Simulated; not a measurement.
# Relaxing titanium (beta-Sn type)

Computed with DFT, PBE, plane waves (420 eV) with PAW, scalar-relativistic.

k-point mesh 13×13×9, Fermi-Dirac smearing 0.1 eV, no spin polarisation. Cell and atoms relax.

Starting structure:

```yaml
crystal:
  lattice:
    - [-2.5702241168, 2.5702241168, 1.4033423678]
    - [2.5702241168, -2.5702241168, 1.4033423678]
    - [2.5702241168, 2.5702241168, -1.4033423678]
  atoms:
    - { symbol: Ti, position: [0.0, 0.0, 0.0] }
    - { symbol: Ti, position: [0.75, 0.25, 0.5] }
hamiltonian:
  xc: pbe
  pseudopotentials:
    kind: paw
    paw:
      Ti: "pseudopotentials/Ti.paw"
basis:
  ecutwfc: 420
  fft_grid_basis: typed
kpoints:
  mp_grid: { grid: [13, 13, 9], shift: [0, 0, 0] }
magnetization:
  spin_polarized: false
scf:
  occupations: { method: fermi_dirac, width: 0.1 }
relax:
  max_steps: 60
  f_tol: 0.01
  cell: {}
```

Q: What cell does the relaxation end in?

A: P6_3/mmc with a = 2.939 Å, c = 4.655 Å (c/a = 1.584); 17.42 Å³ per atom against 18.54 at the start (-6.1 %).

The cell has left the beta-Sn structure type; it ends in P6_3/mmc.

Q: How much energy does the relaxation gain?

A: 442.3 meV per atom.

The k-point mesh keeps fewer symmetry operations than the starting structure has, so the cell can leave it.

Cost: the PBE relaxation behind this (2 atoms in its input) needed 9 min of wall time on one thread (processor not recorded). The program was a development build.
